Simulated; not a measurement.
Input

```yaml
crystal:
  lattice:
    - [12.0, 0.0, 0.0]
    - [0.0, 12.3, 0.0]
    - [0.0, 0.0, 12.6]
  atoms:
    - { symbol: Cl, position: [0.5, 0.5, 0.4201936733] }
    - { symbol: Cl, position: [0.5, 0.5, 0.5798063267] }
hamiltonian:
  xc: revpbe
  pseudopotentials:
    kind: paw_fr
    paw:
      Cl: "pseudopotentials/Cl.paw"
basis:
  ecutwfc: 420
  fft_grid_basis: typed
kpoints:
  mp_grid: { grid: [1, 1, 1], shift: [0, 0, 0] }
magnetization:
  noncollinear: true
  spin_orbit: true
scf:
  occupations: { method: fermi_dirac, width: 0.01 }
```

Terminal output

```
Engine: dft, x86_64-unknown-linux-gnu
Pseudopotentials: kind: paw_fr
Pseudopotential: Cl, paw_fr, valence charge 7, recommended cutoff 420 eV (normal) 
Functional definition: revPBE
  parameter kappa = 1.245
  parameter beta = 0.06672455060314922
  exchange = pbe_x(kappa = kappa, mu = beta*pi^2/3)
  correlation = pbe_c(beta = beta)
non-collinear run that drives no moment, with spin-orbit: no starting moment large enough to seed its density (crystal.atoms[].spin), no starting occupations that ask for one, no magnetisation constraint and no magnetic field, so the semilocal B_xc is pinned to zero
Crystal: 2 atoms, lattice volume = 1859.760 Å³
Basis set: ecut = 420 eV, 36331 PW (Γ)
Bands: 22, of which v1, the nominal top of the filled ones, is band 14 counted from 1 (13 counted from 0)
Symmetry: 8 space group operations + 8 with time reversal
Magnetic group: BNS 47.250 (UNI 348), of the structure as read, at distance tolerance 1.2e-4 Å
k-points: 1
Projection manifold: j_resolved (fully-relativistic pseudo-atomic orbitals)
Non-local potential: Cl, projectors of the file, l = 0: 2, l = 1: 4, l = 2: 4
PAW form: soft (Blöchl's): semilocal exchange-correlation on the pseudo side does not see the compensation charge
PAW frozen core: Cl, regenerated for the run's functional, and the local potential with it (the file was generated under x = pbe(κ = 0.804, μ = 0.2195149727645171), c = pbe(β = 0.06672455060314922))
PAW one-centre angular grid: Cl, 110 points (default); XC on 64 Gauss nodes
Initial density: superposition of atomic densities (neutral atoms: chi_scale 0, normalization atom)
Initial wavefunctions: pseudopotential atomic-orbital guess
Functional: x = revpbe(κ = 1.245, μ = 0.2195149727645171), c = pbe(β = 0.06672455060314922)
SCF iter   1: F=—  HF=-2164.852136 eV  |F-HF|=—  |Δ(HF+E_count)|=         —  Δρ=9.06e-3  dr2=8.23e-1  dr2_m=0.00e0 (ungated)  ethr=3.10e-3  |M|=0.00e0 ∫|m|=0.00e0 μB  |m|>n=0.0e0 m-floor=0.0e0 τ_xc=0.0e0  β_m=0.30  ⟨swp⟩=9.0  Hψ=75  notcnv=0
spin=Noncollinear: Resta preconditioning applied to the charge; magnetization (m_x, m_y, m_z) channels mix plain (no charge-response kernel on spin).
SCF iter   2: F=—  HF=-2164.666125 eV  |F-HF|=—  |Δ(HF+E_count)|=   1.86e-1  Δρ=5.93e-3  dr2=3.45e-1  dr2_m=0.00e0 (ungated)  ethr=3.10e-3  |M|=0.00e0 ∫|m|=0.00e0 μB  |m|>n=0.0e0 m-floor=0.0e0 τ_xc=0.0e0  β_m=0.58  ⟨swp⟩=2.0  Hψ=16  notcnv=0
SCF iter   3: F=—  HF=-2164.555055 eV  |F-HF|=—  |Δ(HF+E_count)|=   1.11e-1  Δρ=4.02e-4  dr2=1.54e-3  dr2_m=0.00e0 (ungated)  ethr=2.47e-3  |M|=0.00e0 ∫|m|=0.00e0 μB  |m|>n=0.0e0 m-floor=0.0e0 τ_xc=0.0e0  β_m=0.58  ⟨swp⟩=2.0  Hψ=17  notcnv=0
SCF iter   4: F=—  HF=-2164.554591 eV  |F-HF|=—  |Δ(HF+E_count)|=   4.64e-4  Δρ=1.51e-4  dr2=1.90e-4  dr2_m=0.00e0 (ungated)  ethr=1.10e-5  |M|=0.00e0 ∫|m|=0.00e0 μB  |m|>n=0.0e0 m-floor=0.0e0 τ_xc=0.0e0  β_m=0.71  ⟨swp⟩=4.0  Hψ=24  notcnv=0  defer=4
SCF iter   5: F=—  HF=-2164.554633 eV  |F-HF|=—  |Δ(HF+E_count)|=   4.20e-5  Δρ=3.62e-5  dr2=1.42e-5  dr2_m=0.00e0 (ungated)  ethr=1.36e-6  |M|=0.00e0 ∫|m|=0.00e0 μB  |m|>n=0.0e0 m-floor=0.0e0 τ_xc=0.0e0  β_m=0.71  ⟨swp⟩=2.0  Hψ=17  notcnv=0  defer=4
SCF iter   6: F=—  HF=-2164.554699 eV  |F-HF|=—  |Δ(HF+E_count)|=   6.60e-5  Δρ=5.72e-6  dr2=3.67e-7  dr2_m=0.00e0 (ungated)  ethr=1.01e-7  |M|=0.00e0 ∫|m|=0.00e0 μB  |m|>n=0.0e0 m-floor=0.0e0 τ_xc=0.0e0  β_m=0.77  ⟨swp⟩=3.0  Hψ=17  notcnv=0  defer=4
SCF iter   7: F=-2164.554699 eV  HF=-2164.554699 eV  |F-HF|=2.16e-8  |Δ(HF+E_count)|=   5.61e-8  Δρ=1.08e-6  dr2=3.63e-8  dr2_m=0.00e0 (ungated)  ethr=7.14e-10  |M|=0.00e0 ∫|m|=0.00e0 μB  |m|>n=0.0e0 m-floor=0.0e0 τ_xc=0.0e0  ⟨swp⟩=3.0  Hψ=26  notcnv=0
SCF 1 converged in 7 iterations: F = -2164.554699 eV  dr2 = 3.63e-8
SCF converged after 7 iterations
Magnetization: |M| = 0.0000 μB,  M = (+0.0000, +0.0000, +0.0000) μB
Absolute magnetization: 0.0000 μB (∫|m|)
  site 0: m = (+0.0000, +0.0000, +0.0000) μB, |m| = 0.0000 μB  (R = 0.83 Å)
  site 1: m = (+0.0000, +0.0000, +0.0000) μB, |m| = 0.0000 μB  (R = 0.83 Å)
Free energy (F): -2164.554699 eV
Harris-Foulkes:  -2164.554699 eV  (|F-HF|=2.16e-8)
Internal energy: -2164.554699 eV  (E = F + TS)
E sigma→0 (E₀):  -2164.554699 eV
Fermi energy:    -5.575667 eV
--- Per-component energies (eV) ---
  E_band       = -174.651414
  E_kinetic    = 318.874888
  E_local      = -1749.068176  (includes V_loc(G=0)·N_el)
  E_nonlocal   = 56.366225
  E_hartree    = 716.397164
  E_xc         = -212.690719
  E_vxc        = -241.094879  (∫ρ·V_xc dr)
  E_paw        = -1322.810158  (= ΣΔE_a)
  E_vpaw       = 7.470320  (= ΣTr[D̂ρ^β])
  E_aug_tail   = 0.000179  (compensation charges beyond the density's cutoff)
  E_ewald      = 28.438206
  E_core_change = -0.062309  (= ΣΔE_core)
  E_smearing   = -0.000000  (= −TS)
  E_closure    = 0.000000  (closes the sum)
  Σ components = -2164.554699   (vs F -2164.554699, Δ=0.00e0)
```

Timing: a run of the calculation behind this (2 atoms in its input) took 4.1 s (wall time) on 4 threads (processor not recorded). The program was a development build.
